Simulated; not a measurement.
## What a trial cell of GaSe relaxes into

The calculation used DFT PBE, scalar-relativistic, plane waves, PAW. Cutoff 420 eV, Γ-centred k mesh, Gaussian smearing, no spin polarisation in the final step.

GaSe was placed on the CuPt (L1_1) structure type (R-3m, No. 166), with Ga in place of Cu, Se in place of Pt, at a guessed volume.

```xyz
2
Lattice="1.6865 0.9737 5.3719 -1.6865 0.9737 5.3719 0.0000 -1.9474 5.3719" Properties=species:S:1:pos:R:3 pbc="T T T"
Ga    0.0000    0.0000    0.0000
Se    0.0000    0.0000    8.0579
```

Cell and atoms relax at zero pressure; the relaxation can't lower the symmetry of the start. After a coarse first stage the cell is made exact in the group found at 0.06 Å.

The zero of energy is the elements' standard structures at the same level; no fitted shifts are applied.

(1) Which crystal results?

(2) What are its volume, energy, density and gap?

Answers

(1) It ends in Fm-3m (No. 225). The result has the rock salt structure. Conventional cell: a = 5.537 Å. Ga is coordinated by 6 Se at 2.77 Å; Se has 6 Ga at 2.77 Å.

Space group Fm-3m (No. 225). a = 5.537 Å, b = 5.537 Å, c = 5.537 Å, α = 90.00°, β = 90.00°, γ = 90.00°
```json
{"atom": "Ga", "site": "4a", "symmetry": "m-3m", "x": "0.0000", "y": "0.0000", "z": "0.0000"}
{"atom": "Se", "site": "4b", "symmetry": "m-3m", "x": "0.5000", "y": "0.0000", "z": "0.0000"}
```

(2) The volume per atom is 21.22 Å³, the density is 5.82 g/cm³ and the energy over the elements is -0.37 eV/atom. The gap on the 18×18×18 mesh is 0 eV (a metal).

The final run used a 18×18×18 mesh on its 2-atom cell and 0.10 eV smearing. The k mesh leaves about 4 meV/atom of noise in metals. A structure relaxed within its symmetry needn't be a true minimum.

Cost: 3 runs of about 3.1 core-minutes in all, on Intel Xeon Platinum 8259CL (Skylake/Cascade Lake) (shared hosts).